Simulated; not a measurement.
Relaxed sheet of BiSb (a trial structure of the honeycomb type), cell area A = 15.136 Å²:

```
Sb Bi
1.0
     4.18065    0.00000    0.00000
    -2.09032    3.62055    0.00000
     0.00000    0.00000   28.00000
Sb Bi
1 1
Direct
  0.33333 0.66667 0.53033
  0.66667 0.33333 0.46967
```

All numbers below come from an electronic-structure code, DFT PBE+D3(BJ), scalar-relativistic, plane waves, PAW. Settings: cutoff 420 eV, Γ-centred mesh 9×9×1 on the computed 2-atom cell, Gaussian smearing of 0.02 eV; no spin polarisation. The sheet is isolated along c (Coulomb cut-off).

Under biaxial strain, atoms relaxed, stress positive in compression; ΔE is the free energy at this smearing, of which the stress is the derivative:

```
strain (%)  σxx (N/m)  σyy (N/m)  ΔE (meV/cell) thickness (Å)
        -2      0.779      0.779          13.94          1.731
        +2     -0.675     -0.675          13.43          1.666
```

Task: Which in-plane elastic constants follow from the stresses?

Result: With εxx = εyy = ε the tension along x is (C11 + C12)ε. The central difference gives C11 + C12 = (0.779 − (-0.675))/0.04 = 36.4 N/m and C22 + C12 = 36.4 N/m. The layer modulus for a change of area, (C11 + C22 + 2C12)/4, is 18.2 N/m.

Task: Do the energies agree?

Result: The second difference [ΔE(−ε) + ΔE(+ε)]/(A·ε²) = (13.94 + 13.43) meV/(15.136 Å² × 0.0004) × 16.02 N/m per eV/Å² = 72.4 N/m should equal C11 + C22 + 2C12 = 72.7 N/m; they differ by 0.4 %, so the two routes agree. The stress in compression and in tension differ in size because of the third-order constants.

Task: The unstrained thickness between the outer atoms is 1.698 Å. How does it respond?

Result: d ln t/dε = (1.666 − 1.731)/(1.698 × 0.04) = -0.96: the sheet thins as it is stretched, as its bonds turn towards the plane.

Wall times with 2 atoms in the input, where recorded: PBE+D3(BJ) relaxation (5 runs), 91 s to 2.3 min each; PBE+D3(BJ) cell relaxation, 1.9 min. They ran on one thread (processor not recorded). The times give a sense of scale, and aren't a controlled comparison. The program was a development build.
